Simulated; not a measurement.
## An added O started as a split pair with a Si atom in α-quartz SiO2, 73 atoms, charge −2

All numbers come from an electronic-structure code (PAW, plane waves, no spin–orbit coupling) at the single k point (¼, ¼, ¼) without its symmetry partners. The atoms were relaxed with PBEsol in a fixed cell; other functionals are single points on those atoms unless said otherwise. The valence top and gap of the host come from its small cell on a dense mesh, with the band extrema sought between the mesh points, lined up by the mean potential, PBEsol gap 5.72 eV, HSE06 gap 7.67 eV. The charge correction uses an assumed dielectric constant of 4.5.

Relaxed structure:

```cif
data_structure
_symmetry_space_group_name_H-M 'P 1'
_symmetry_Int_Tables_number 1
_cell_length_a 9.9016
_cell_length_b 9.9016
_cell_length_c 10.8859
_cell_angle_alpha 90.000
_cell_angle_beta 90.000
_cell_angle_gamma 120.000
_cell_volume 924.29
loop_
_atom_site_label
_atom_site_type_symbol
_atom_site_fract_x
_atom_site_fract_y
_atom_site_fract_z
_atom_site_occupancy
Si1 Si 0.24748 0.99864 0.17624 1
Si2 Si 0.25434 0.04344 0.66355 1
Si3 Si 0.23454 0.49188 0.16302 1
Si4 Si 0.22089 0.48833 0.66978 1
Si5 Si 0.71209 0.99692 0.16294 1
Si6 Si 0.74296 0.00581 0.66454 1
Si7 Si 0.72829 0.49717 0.16109 1
Si8 Si 0.74838 0.50934 0.66258 1
Si9 Si 0.99070 0.22335 0.32855 1
Si10 Si 0.99471 0.23649 0.84858 1
Si11 Si 0.99535 0.72659 0.33177 1
Si12 Si 0.01291 0.77023 0.82639 1
Si13 Si 0.51533 0.23852 0.33796 1
Si14 Si 0.47471 0.22032 0.80931 1
Si15 Si 0.48426 0.73742 0.33640 1
Si16 Si 0.49875 0.73177 0.82413 1
Si17 Si 0.26855 0.25616 0.00575 1
Si18 Si 0.21334 0.20988 0.51496 1
Si19 Si 0.26414 0.76280 0.99758 1
Si20 Si 0.24871 0.76331 0.50586 1
Si21 Si 0.73510 0.25150 0.99364 1
Si22 Si 0.77684 0.27110 0.49291 1
Si23 Si 0.75659 0.76480 0.99777 1
Si24 Si 0.75708 0.76240 0.49655 1
O1 O 0.21290 0.12740 0.11638 1
O2 O 0.32431 0.22393 0.72522 1
O3 O 0.19815 0.61542 0.09288 1
O4 O 0.20252 0.62901 0.60982 1
O5 O 0.67485 0.12486 0.10637 1
O6 O 0.71746 0.13742 0.59834 1
O7 O 0.70309 0.63577 0.10683 1
O8 O 0.69782 0.62700 0.59883 1
O9 O 0.37707 0.07294 0.28488 1
O10 O 0.39855 0.04075 0.74747 1
O11 O 0.35183 0.57495 0.27753 1
O12 O 0.37696 0.57249 0.75523 1
O13 O 0.84290 0.07101 0.26925 1
O14 O 0.87711 0.08315 0.76891 1
O15 O 0.86698 0.56981 0.26253 1
O16 O 0.89924 0.61572 0.74821 1
O17 O 0.50563 0.31132 0.47291 1
O18 O 0.41957 0.26748 0.94322 1
O19 O 0.41366 0.79796 0.44307 1
O20 O 0.41942 0.78182 0.93205 1
O21 O 0.94092 0.30596 0.43426 1
O22 O 0.90294 0.27374 0.95307 1
O23 O 0.91211 0.78388 0.42992 1
O24 O 0.92016 0.79996 0.93845 1
O25 O 0.09156 0.15883 0.39489 1
O26 O 0.11812 0.20172 0.91735 1
O27 O 0.11663 0.68580 0.39736 1
O28 O 0.13532 0.73013 0.89404 1
O29 O 0.65806 0.20787 0.37616 1
O30 O 0.61429 0.19194 0.88482 1
O31 O 0.62123 0.71330 0.39421 1
O32 O 0.62726 0.69992 0.88959 1
O33 O 0.07537 0.34903 0.21847 1
O34 O 0.07358 0.38843 0.76031 1
O35 O 0.08303 0.86362 0.23124 1
O36 O 0.08908 0.92050 0.73879 1
O37 O 0.57051 0.36742 0.22813 1
O38 O 0.61208 0.38434 0.74403 1
O39 O 0.55256 0.86120 0.22411 1
O40 O 0.58303 0.87098 0.72467 1
O41 O 0.31114 0.42443 0.06649 1
O42 O 0.22196 0.37347 0.56637 1
O43 O 0.30636 0.91962 0.07410 1
O44 O 0.25562 0.91962 0.55182 1
O45 O 0.77531 0.41993 0.05120 1
O46 O 0.80304 0.43137 0.55439 1
O47 O 0.77223 0.92272 0.05701 1
O48 O 0.79895 0.92701 0.55977 1
O49 O 0.36745 0.30414 0.41177 1
```

Chemical potentials μ are those of reference phases of the elements at zero temperature by the same functional (the usual solids, diamond for C, grey Sn, and the molecules H2, N2, O2, F2, Cl2, Br2 and S8).

```csv
functional,E(defect) − E(host) − Σ nμ + q·E_VBM (eV),monopole (eV),alignment (eV),formation energy at E_F = VBM (eV),moment (μB),"wall time, shared host"
PBEsol,13.67,1.86,-0.61,14.92,0 (no spin),36 s on NVIDIA GB300 (relaxation)
```

Task: Estimate the formation energy and moment that HSE06 gives on these atoms.

Result: 18.42 eV at E_F = VBM (17.16 eV before the monopole term 1.86 eV and the alignment -0.60 eV), moment 0 (no spin).

HSE06 one-electron levels near the gap (the ten most localised at most), from the host's valence top, not corrected for the charge's images:

```tsv
level (eV)	spin	filling	atoms sharing it	element of the atom with most weight
-0.17	both	2.00	8.9	O
0.02	both	2.00	8.3	O
0.28	both	2.00	5.1	O
0.37	both	2.00	10.3	O
0.59	both	2.00	3.6	O
0.74	both	2.00	5.7	O
1.25	both	2.00	3.5	O
1.54	both	2.00	2.6	O
2.61	both	2.00	5.2	Si
7.63	both	0.00	3.5	O
```

All elements are taken at their own reference at once; growth conditions shift these energies, within the limits that competing phases set.

One k point and a cell of this size can leave errors of several tenths of an eV in such numbers.
